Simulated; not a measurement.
**Br started on a P site in zincblende InP, 64 atoms, charge +2**

All numbers come from an electronic-structure code (PAW, plane waves, no spin–orbit coupling) at the single k point (¼, ¼, ¼) without its symmetry partners. The atoms were relaxed with PBEsol in a fixed cell; other functionals are single points on those atoms unless said otherwise. The valence top and gap of the host come from its small cell on a dense mesh, with the band extrema sought between the mesh points, lined up by the mean potential, PBEsol gap 0.57 eV, HSE06 gap 1.44 eV. The charge correction uses an assumed dielectric constant of 12.5.

Cell: a = 11.756 Å, b = 11.756 Å, c = 11.756 Å, α = 90.00°, β = 90.00°, γ = 90.00°.

Nearest atoms after relaxation, from the placed atom (for vacancies from the middle of the vacant sites): In at 2.88 Å, In at 2.91 Å, In at 2.92 Å, In at 2.92 Å.

Chemical potentials μ are those of reference phases of the elements at zero temperature by the same functional (the usual solids, diamond for C, grey Sn, and the molecules H2, N2, O2, F2, Cl2, Br2 and S8).

```csv
functional,E(defect) − E(host) − Σ nμ + q·E_VBM (eV),monopole (eV),alignment (eV),formation energy at E_F = VBM (eV),moment (μB),"wall time, shared host"
PBEsol,-1.33,0.56,-0.10,-0.87,0 (no spin),4.4 s on NVIDIA GB200 (relaxation)
```

Estimate the formation energy and moment that HSE06 gives on these atoms.

-1.36 eV at E_F = VBM (-1.83 eV before the monopole term 0.56 eV and the alignment -0.09 eV), moment 0 (no spin).

How does the monopole term follow by hand for this cubic cell?

q²·α·e²/(4πε₀)/(2εL) with the Madelung constant α = 2.837 and e²/4πε₀ = 14.40 eV·Å: 4 × 2.837 × 14.40 / (2 × 12.5 × 11.756) = 0.56 eV.

HSE06 one-electron levels near the gap (the ten most localised at most), from the host's valence top, not corrected for the charge's images:

```
level (eV)  spin  filling  atoms sharing it  element of the atom with most weight
     -0.19  both     2.00              45.4                                spread
     -0.19  both     2.00              45.4                                spread
```

All elements are taken at their own reference at once; growth conditions shift these energies, within the limits that competing phases set.

One k point and a cell of this size can leave errors of several tenths of an eV in such numbers.
